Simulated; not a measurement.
## Band topology of BiF3 with spin–orbit coupling (computed with an electronic-structure code)

Space group Fm-3m (No. 225), 4 atoms in the cell of the first input below: a = 4.091 Å, b = 4.091 Å, c = 4.091 Å, α = 60.00°, β = 60.00°, γ = 60.00°.

The cell was built from a prototype of a structure type listed for this compound, at its measured volume, taken without relaxation (pressure 0.1 GPa with this functional, without spin–orbit coupling). Functional: PBE.

Input:

```yaml
crystal:
  lattice:
    - [0.0, 2.8926488408, 2.8926488408]
    - [2.8926488408, 0.0, 2.8926488408]
    - [2.8926488408, 2.8926488408, 0.0]
  atoms:
    - { symbol: Bi, position: [0.0, 0.0, 0.0] }
    - { symbol: F, position: [0.5, 0.5, 0.5] }
    - { symbol: F, position: [0.25, 0.25, 0.25] }
    - { symbol: F, position: [0.75, 0.75, 0.75] }
basis:
  ecutwfc: 420
  ecutrho_ratio: 4
kpoints:
  mp_grid: { grid: [6, 6, 6] }
hamiltonian:
  xc: pbe
scf:
  occupations: { method: gaussian, width: 0.05 }
output:
  forces: true
  stress: true
  eigenvalues: true
  populations: true
  topological_invariants: true
magnetization:
  noncollinear: true
  spin_orbit: true
```

```bash
dft run input.yaml --threads 8 --pin off --max-ram 15360MiB --backend cpu --events-out ev --progress --plain --runs-dir out
```

Time: 24 s on 8 threads of Arm Neoverse V2 (shared host), peak memory 0.86 GiB.

Without spin–orbit coupling the gap on a 10×10×10 mesh is 3.97 eV. With it, in a separate run (self-consistent on 8×8×8, bands on 12×12×12), a gap of 3.21 eV parts the filled from the empty bands (a gap on a mesh is an upper bound, as the edges may lie between its points, so gaps on unlike meshes don't measure the coupling's effect alone). The indices are those of the lowest 36 bands, and their direct separation from the next band is open.

Odd-parity bands among them at the eight time-reversal-invariant momenta (inversion centre at 0.000 0.000 0.000):

```tsv
k	odd bands
0.0 0.0 0.0	14
0.0 0.0 0.5	10
0.0 0.5 0.0	10
0.0 0.5 0.5	14
0.5 0.0 0.0	10
0.5 0.0 0.5	14
0.5 0.5 0.0	14
0.5 0.5 0.5	10
```

Problem. What are the Z2 indices by the rule of Fu and Kane?

Solution. Each Kramers pair counts once, so δ = (−1)^(odd bands / 2): −, −, −, −, −, −, −, −. The product of all eight gives ν0, the products over the planes k_i = 1/2 the weak indices: (0;000). The Wilson-loop planes give (0;000).

Problem. The cell is scaled in volume by 0.96 and 1.05 with the atoms carried along. Do the indices change?

Solution. No.

```tsv
volume ratio	pressure with spin–orbit coupling (GPa)	smallest direct separation sampled (eV)	at k	separation	Z2
0.96	6.2	3.555	0.01 0.75 0.75	open	(0;000)
1.00	0.5	3.345	0.01 0.75 0.75	open	(0;000)
1.05	-4.9	3.090	0.01 0.75 0.75	open	(0;000)
```

Caveats: Kohn–Sham gaps are too small; Z2 indices don't see topology that rests on crystal symmetry, and an even number of inversions cancels.

BiF3 in this cubic structure is a trivial insulator as far as the Z2 indices can tell, and it stays so at all three volumes. The negative sign at every invariant momentum is no sign of band inversion. Filled F s and p shells with filled Bi d and s shells give exactly these parity counts, and the change between 14 and 10 odd bands comes from the Bloch phase of the fluorine at the cell centre. The occupied bands thus have the parities of an ionic, closed-shell limit, with the Bi p states left empty.

Spin–orbit coupling splits those p states and lowers their lower branch, but the wide charge-transfer gap keeps it well clear of the valence bands. The smallest direct separation shrinks steadily on expansion, probably because weaker Bi–F overlap and a smaller Madelung potential lower the Bi p states relative to the valence bands. Whether the Bi lone pair would drive a distortion away from its centrosymmetric site remains untested.
